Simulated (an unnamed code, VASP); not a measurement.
# Cross-check of O (O/Ni(110)) between VASP and the unnamed code

Aim: how closely do two programs agree when they are given the same cell, functional and k mesh? The cell is taken from a series of runs on this material, whose earlier steps may have relaxed, scaled, displaced or heated it; both programs get it as it stands.

Method: plane waves, with VASP 6.6.1 beside it; PBE, in the unnamed code.

## 1. Starting point

The cell holds 1 atom: 1 O. Its edges and angles: a = 7.040 Å, b = 4.978 Å, c = 23.361 Å, α = 90.0°, β = 90.0°, γ = 90.0°. Vacuum lies along c.

## 2. The unnamed code: single point, PBE

The unnamed code runs on its default PAW (the set named soft_2) files.

With cell and atoms fixed, the geometry can't cause a difference; cores, projectors, grids and the points listed under the comparison can.

File input.yaml:

```yaml
crystal:
  lattice:
    - [7.04, 0.0, 0.0]
    - [0.0, 4.9780317396, 0.0]
    - [0.0, 0.0, 23.3614697668]
  atoms:
    - { symbol: O, position: [0.25, 0.25, 0.6213599602], spin: 1.0 }
magnetization:
  spin_polarized: true
kpoints:
  mp_grid: { grid: [5, 6, 1] }
hamiltonian:
  xc: pbe
scf:
  occupations: { method: fermi_dirac, width: 0.1 }
  convergence: { dr2_threshold: 1.0e-08 }
efield:
  axis: 3
  dipole_correction: true
  ramp_position: 0.97
  ramp_width: 0.06
output:
  write_potential: true
  write_density: true
  volumetric_format: npy
```

The run is started by

```console
> dft run input.yaml --threads 4 --pin off --max-ram 12288MiB --backend cpu --events-out ev --progress --plain --runs-dir out
```

Numbers of over 12 decimals in the logs are rounded to 6 here.

Output:

```text
Engine: dft, aarch64-unknown-linux-gnu
Pseudopotentials: kind: paw
Pseudopotential: O, paw, valence charge 6, recommended cutoff 420 eV (normal), O.paw
Functional definition: PBE
  parameter kappa = 0.804
  parameter beta = 0.066725
  exchange = pbe_x(kappa = kappa, mu = beta*pi^2/3)
  correlation = pbe_c(beta = beta)
Crystal: 1 atoms, lattice volume = 818.711 Å³
Basis set: ecut = 420 eV, 16085 PW (Γ)
Bands: 8, of which v1, the nominal top of the filled ones, is band 3 counted from 1 (2 counted from 0)
Symmetry: 4 space group operations
k-points: 12 of 30
Non-local potential: O, projectors of the file, l = 0: 2, l = 1: 2, l = 2: 1
PAW form: soft (Blöchl's): semilocal exchange-correlation on the pseudo side does not see the compensation charge
PAW one-centre angular grid: O, 110 points (default); XC on 64 Gauss nodes
Initial density: superposition of atomic densities (neutral atoms: chi_scale 0, normalization atom)
Starting moments: Σ|m| = 1 μB on 1 of 1 site
Initial wavefunctions: pseudopotential atomic-orbital guess
Functional: x = pbe(κ = 0.804, μ = 0.219515), c = pbe(β = 0.066725)
iter 1 solved again at ethr=3.82e-5 eV; its pass at ethr=3.10e-3 eV (dr2=2.29e-3 eV) is discarded
SCF iter   1: F=—  HF=-561.254895 eV  |F-HF|=—  |Δ(HF+E_count)|=         —  Δρ=1.16e-2 (↑1.16e-2 ↓1.10e-2)  dr2=2.61e-3  dr2_m=9.63e-1  M=2.000 μB ∫|m|=2.005 μB  β_m=1.00  ethr=3.82e-5  p=0.000 e·Å  D=2.60e-8 V/Å  ΔV_dip=-0.00 eV  dr2_dipole=2.08e-12  V_vac-E_F(+/−)=8.33/8.33 eV  ⟨swp⟩=1.9  Hψ=1700  notcnv=0
efield: sawtooth ramp at fractional position 0.9700 (set: `efield.ramp_position`, or a place that a band, a saddle search or an elastic batch's reference lends), width 0.0600; the density the first Hamiltonian is built on has a dipole p = 0.000 e·Å; the dipole correction subtracts the counter field D = 2.60e-8 V/Å, which shifts the + side's vacuum level by -0.00 eV against the − side's; the planar-averaged density in the ramp window peaks in size at 3.9e-7 e/Å³
preconditioner: auto → Resta (q_TF=auto, 1.202 Å⁻¹)  ε∞=1.1  [insulator: Δε(μ)=1.420 eV  Ē_g=7.949 eV  σ=0.100 eV  W_gap=0.60  n_scr=18 (ndim 8)  ℏωp=2.6 eV  f_vac=0.923  D(μ)=6.65/eV (n_scr^D=22)  ε∞_Penn≈1.1  vacuum switching on, ρ_ref=4.6e-3 e/Å³]
spin=Collinear: Resta preconditioning applied to the charge; magnetization (m = ρ↑ − ρ↓) channel mixes plain (no charge-response kernel on spin).
SCF iter   2: F=—  HF=-561.429484 eV  |F-HF|=—  |Δ(HF+E_count)|=   1.75e-1  Δρ=1.02e-3 (↑1.02e-3 ↓6.64e-4)  dr2=1.20e-3  dr2_m=5.18e-3  M=2.000 μB ∫|m|=2.006 μB  β_m=1.00  ethr=3.82e-5  p=0.000 e·Å  D=3.15e-7 V/Å  ΔV_dip=-0.00 eV  dr2_dipole=3.00e-13  V_vac-E_F(+/−)=7.58/7.58 eV  ⟨swp⟩=2.9  Hψ=393  notcnv=0  κ⁻¹=1.0e0(r=1)
SCF iter   3: F=—  HF=-561.532637 eV  |F-HF|=—  |Δ(HF+E_count)|=   1.03e-1  Δρ=3.75e-4 (↑1.02e-4 ↓3.75e-4)  dr2=3.03e-4  dr2_m=3.47e-4  M=2.000 μB ∫|m|=2.006 μB  β_m=1.00  ethr=1.99e-5  p=0.000 e·Å  D=6.66e-8 V/Å  ΔV_dip=-0.00 eV  dr2_dipole=1.09e-12  V_vac-E_F(+/−)=7.42/7.42 eV  ⟨swp⟩=2.0  Hψ=298  notcnv=0  κ⁻¹=1.2e-2(r=2)
SCF iter   4: F=—  HF=-561.597794 eV  |F-HF|=—  |Δ(HF+E_count)|=   6.52e-2  Δρ=9.64e-4 (↑3.48e-4 ↓9.64e-4)  dr2=3.38e-3  dr2_m=1.48e-3  M=2.000 μB ∫|m|=2.006 μB  β_m=1.00  ethr=5.04e-6  p=0.000 e·Å  D=4.66e-7 V/Å  ΔV_dip=-0.00 eV  dr2_dipole=1.79e-13  V_vac-E_F(+/−)=7.44/7.44 eV  ⟨swp⟩=2.2  Hψ=306  notcnv=0  κ⁻¹=5.2e-3(r=3)
SCF iter   5: F=—  HF=-561.638493 eV  |F-HF|=—  |Δ(HF+E_count)|=   4.07e-2  Δρ=3.68e-3 (↑7.85e-4 ↓3.68e-3)  dr2=4.35e-2  dr2_m=1.67e-2  M=2.000 μB ∫|m|=2.006 μB  β_m=1.00  ethr=5.04e-6  p=0.000 e·Å  D=2.63e-7 V/Å  ΔV_dip=-0.00 eV  dr2_dipole=2.67e-13  V_vac-E_F(+/−)=7.40/7.40 eV  ⟨swp⟩=2.0  Hψ=328  notcnv=0  κ⁻¹=1.0e-5(r=4)
SCF iter   6: F=—  HF=-561.713767 eV  |F-HF|=—  |Δ(HF+E_count)|=   7.53e-2  Δρ=9.57e-3 (↑2.40e-3 ↓9.57e-3)  dr2=3.17e-1  dr2_m=9.82e-2  M=2.000 μB ∫|m|=2.011 μB  β_m=1.00  ethr=5.04e-6  p=0.000 e·Å  D=3.68e-7 V/Å  ΔV_dip=-0.00 eV  dr2_dipole=2.99e-15  V_vac-E_F(+/−)=7.39/7.39 eV  ⟨swp⟩=3.0  Hψ=345  notcnv=0  κ⁻¹=1.0e-6(r=5)
SCF iter   7: F=—  HF=-561.881374 eV  |F-HF|=—  |Δ(HF+E_count)|=   1.68e-1  Δρ=1.02e-2 (↑6.13e-3 ↓1.02e-2)  dr2=5.89e-1  dr2_m=3.27e-2  M=2.000 μB ∫|m|=2.025 μB  β_m=1.00  ethr=5.04e-6  p=0.000 e·Å  D=5.25e-7 V/Å  ΔV_dip=-0.00 eV  dr2_dipole=1.15e-11  V_vac-E_F(+/−)=7.42/7.42 eV  ⟨swp⟩=3.7  Hψ=509  notcnv=0  κ⁻¹=6.6e-7(r=6)
SCF iter   8: F=—  HF=-561.960826 eV  |F-HF|=—  |Δ(HF+E_count)|=   7.95e-2  Δρ=8.42e-3 (↑8.42e-3 ↓8.19e-3)  dr2=6.11e-1  dr2_m=2.32e-3  M=2.000 μB ∫|m|=2.026 μB  β_m=1.00  ethr=5.04e-6  p=0.000 e·Å  D=4.67e-7 V/Å  ΔV_dip=-0.00 eV  dr2_dipole=3.37e-11  V_vac-E_F(+/−)=7.45/7.45 eV  ⟨swp⟩=3.5  Hψ=367  notcnv=0  κ⁻¹=2.6e-7(r=7)
[...]
SCF iter  16: F=—  HF=-561.851878 eV  |F-HF|=—  |Δ(HF+E_count)|=   1.57e-1  Δρ=1.74e-3 (↑1.74e-3 ↓1.62e-3)  dr2=2.51e-2  dr2_m=7.50e-4  M=2.000 μB ∫|m|=2.024 μB  β_m=1.00  ethr=5.04e-6  p=0.000 e·Å  D=3.66e-5 V/Å  ΔV_dip=-0.00 eV  dr2_dipole=3.05e-9  V_vac-E_F(+/−)=7.17/7.18 eV  ⟨swp⟩=3.0  Hψ=405  notcnv=0  κ⁻¹=2.1e-10(r=8)
[...]
spin-set hold released at iteration 19 (site moments' squared step at or under half its running peak, from the soft ceiling on): the magnetisation degrees of freedom join the quasi-Newton model from the next iteration; the mixer history was flushed
[...]
density mixer auto → broyden: gapped, with many states about μ (density of states about μ 1.13 of a free-electron gas's, 18 screened modes)
SCF iter  21: F=—  HF=-561.843912 eV  |F-HF|=—  |Δ(HF+E_count)|=   3.14e-5  Δρ=5.74e-5 (↑5.74e-5 ↓5.11e-5)  dr2=4.21e-5  dr2_m=5.32e-7  M=2.000 μB ∫|m|=2.025 μB  β_m=1.20  ethr=2.28e-6  p=0.000 e·Å  D=5.93e-6 V/Å  ΔV_dip=-0.00 eV  dr2_dipole=5.35e-11  V_vac-E_F(+/−)=7.02/7.02 eV  ⟨swp⟩=2.3  Hψ=248  notcnv=0  κ⁻¹=1.4e-1(r=2)
SCF iter  22: F=—  HF=-561.843949 eV  |F-HF|=—  |Δ(HF+E_count)|=   3.67e-5  Δρ=2.42e-5 (↑1.61e-5 ↓2.42e-5)  dr2=5.64e-6  dr2_m=4.00e-7  M=2.000 μB ∫|m|=2.025 μB  β_m=1.20  ethr=7.02e-7  p=0.000 e·Å  D=2.79e-6 V/Å  ΔV_dip=-0.00 eV  dr2_dipole=9.88e-12  V_vac-E_F(+/−)=7.01/7.01 eV  ⟨swp⟩=1.5  Hψ=216  notcnv=0  κ⁻¹=4.8e-2(r=3)
SCF iter  23: F=—  HF=-561.843966 eV  |F-HF|=—  |Δ(HF+E_count)|=   1.66e-5  Δρ=3.79e-6 (↑3.79e-6 ↓3.77e-6)  dr2=8.57e-8  dr2_m=1.54e-9  M=2.000 μB ∫|m|=2.025 μB  β_m=1.20  ethr=9.40e-8  p=0.000 e·Å  D=1.17e-6 V/Å  ΔV_dip=-0.00 eV  dr2_dipole=1.43e-13  V_vac-E_F(+/−)=7.01/7.01 eV  ⟨swp⟩=2.8  Hψ=300  notcnv=0  κ⁻¹=1.9e-3(r=4)
SCF iter  24: F=—  HF=-561.843966 eV  |F-HF|=—  |Δ(HF+E_count)|=   1.81e-7  Δρ=2.37e-6 (↑2.37e-6 ↓2.34e-6)  dr2=3.45e-8  dr2_m=1.24e-10  M=2.000 μB ∫|m|=2.025 μB  β_m=1.20  ethr=1.43e-9  p=0.000 e·Å  D=1.05e-6 V/Å  ΔV_dip=-0.00 eV  dr2_dipole=9.37e-15  V_vac-E_F(+/−)=7.00/7.00 eV  ⟨swp⟩=1.0  Hψ=208  notcnv=0  κ⁻¹=7.0e-5(r=5)
iter 25 met the thresholds in force, and the SCF goes on: an eigenvalue changes by 3.08 meV, over its tolerance of 0.16 meV (output.eigenvalues, Limitations)
SCF iter  25: F=-561.843966 eV  HF=-561.843966 eV  |F-HF|=3.48e-9  |Δ(HF+E_count)|=   5.13e-8  Δρ=4.03e-7 (↑3.00e-7 ↓4.03e-7)  dr2=9.72e-10  dr2_m=1.50e-10  M=2.000 μB ∫|m|=2.025 μB  β_m=1.20  ethr=1.67e-10  p=0.000 e·Å  D=9.83e-7 V/Å  ΔV_dip=-0.00 eV  dr2_dipole=8.80e-15  V_vac-E_F(+/−)=7.00/7.00 eV  ⟨swp⟩=4.2  Hψ=1050  notcnv=0  κ⁻¹=1.4e-5(r=6)
iter 26 met the thresholds in force, and the SCF goes on: an eigenvalue changes by 2.98 meV, over its tolerance of 0.16 meV (output.eigenvalues, Limitations)
SCF iter  26: F=-561.843966 eV  HF=-561.843966 eV  |F-HF|=3.97e-9  |Δ(HF+E_count)|=  4.11e-10  Δρ=6.80e-8 (↑6.80e-8 ↓6.03e-8)  dr2=5.76e-11  dr2_m=2.22e-12  M=2.000 μB ∫|m|=2.025 μB  β_m=1.00  ethr=1.62e-11  p=0.000 e·Å  D=9.96e-7 V/Å  ΔV_dip=-0.00 eV  dr2_dipole=4.34e-15  V_vac-E_F(+/−)=7.00/7.00 eV  ⟨swp⟩=1.0  Hψ=553  notcnv=0
Mixer restart at iter 26: flushing history
SCF iter  27: F=-561.843966 eV  HF=-561.843966 eV  |F-HF|=5.68e-13  |Δ(HF+E_count)|=   3.98e-9  Δρ=7.92e-9 (↑7.92e-9 ↓6.99e-9)  dr2=7.44e-13  dr2_m=5.34e-14  M=2.000 μB ∫|m|=2.025 μB  ethr=1.00e-12  p=0.000 e·Å  D=1.04e-6 V/Å  ΔV_dip=-0.00 eV  dr2_dipole=1.88e-15  V_vac-E_F(+/−)=7.00/7.00 eV  ⟨swp⟩=2.0  Hψ=734  notcnv=0
SCF 1 converged in 27 iterations: F = -561.843966 eV  dr2 = 7.44e-13
  greatest PAW one-centre occupation: 0.894 electrons in one spin orbital (limit 2), on the O atom at site 0 (counted from 0), in its partial waves of l = 0
WARN: The output density's exchange-correlation potential varies sharply where the density is thin. Do not read a vacuum level from v_tot or v_xc, or from such a field of the output density. On a cell that repeats whose density bears no net charge and no dipole along the vacuum's axis use v_es (v_loc + v_h of the components); under efield.dipole_correction with no amplitude use v_es + v_field, which holds any externa [...]
this state was not tested for a lower state beside it, because the mixer in use, unlike msr1, does not test its closes by its own steps (another_mixer; see scf.mixing.algorithm and scf.lower_state_search)
SCF converged after 27 iterations
an eigenvalue changed by more than its tolerance at an iteration that met the thresholds in force, so the SCF went on 2 times, its first undamped step at iteration 26: the last check found none over its tolerance
Magnetization: 2.0000 μB (4.0000 up, 2.0000 down)
Absolute magnetization: 2.0248 μB (∫|ρ↑−ρ↓|, with the PAW one-centre terms)
Spin contamination: 0.0033 ħ² per cell (⟨S²⟩ above its minimum at these occupations)
Per-site moments (μB) at R_I (Å): [(1.996811, 2.053438092585)]
Free energy (F): -561.843966 eV
Harris-Foulkes:  -561.843966 eV  (|F-HF|=5.68e-13)
Internal energy: -561.835199 eV  (E = F + TS)
E sigma→0 (E₀):  -561.839583 eV
Entropy (-TS):   -0.008767 eV (-8.767 meV/atom)
Fermi energy:    -6.894846 eV
Dipole field:    D = 0.000001 V/Å  (p = 0.000005 e·Å, saw-weighted, corrected)
Work function:   Φ+ = 7.0049 eV   Φ− = 7.0049 eV
Levels:          The Fermi level and band energies are counted from a zero that moves with the ramp; work functions are not
--- Per-component energies (eV) ---
  E_band       = -83.849312
  E_kinetic    = 164.838601
  E_local      = -951.542218  (includes V_loc(G=0)·N_el)
  E_nonlocal   = 50.446295
  E_hartree    = 388.100820
  E_xc         = -69.939821
  E_vxc        = -88.766934  (∫ρ·V_xc dr)
  E_paw        = -157.330697  (= ΣΔE_a)
  E_vpaw       = -35.028887  (= ΣTr[D̂ρ^β])
  E_aug_tail   = 0.002217  (compensation charges beyond the density's cutoff)
  E_efield     = 0.000000  (sawtooth field / dipole correction)
  E_vefield    = -0.000017  (∫n·V_field dr)
  E_ewald      = 13.589603
  E_smearing   = -0.008767  (= −TS)
  E_closure    = 0.000000  (closes the sum)
  Σ components = -561.843966   (vs F -561.843966, Δ=0.00e0)
--- Band table (eV; the first three rows and the last of 24) ---
  k-point 0 ↑: bands = ["-25.0176", "-10.6895", "-10.6892", "-8.6223", "-0.6744", "0.1634", "0.1778", "0.8812"]
  k-point 1 ↑: bands = ["-25.0173", "-10.6887", "-10.6884", "-8.6336", "-0.4950", "0.3299", "0.3469", "1.0470"]
  k-point 2 ↑: bands = ["-25.0169", "-10.6872", "-10.6869", "-8.6564", "0.0335", "0.8293", "0.8539", "1.5443"]
  k-point 11 ↓: bands = ["-21.4243", "-7.4265", "-6.3242", "-6.3225", "1.5322", "1.7890", "2.1493", "2.2142"]
```

Wall time 11 s (4 threads of Arm Neoverse V1, shared host); peak memory 0.85 GiB.

(Part 1 of 2 ends here.)

[Lines on the potential files, build, host, timing and source positions are cut from VASP's logs without a mark.]

[Logs are printed without paths, hosts, clocks, repeated set-up lines and the standing remarks that a program may print on its own settings, such as how far it seeks lower states.]

[Hosts, paths, dates, database ids (printed as entryN), source tags and the programs' standing remarks are cut or masked in the printed files.]

[VASP runs that did not converge can be left out without a line of their own.]
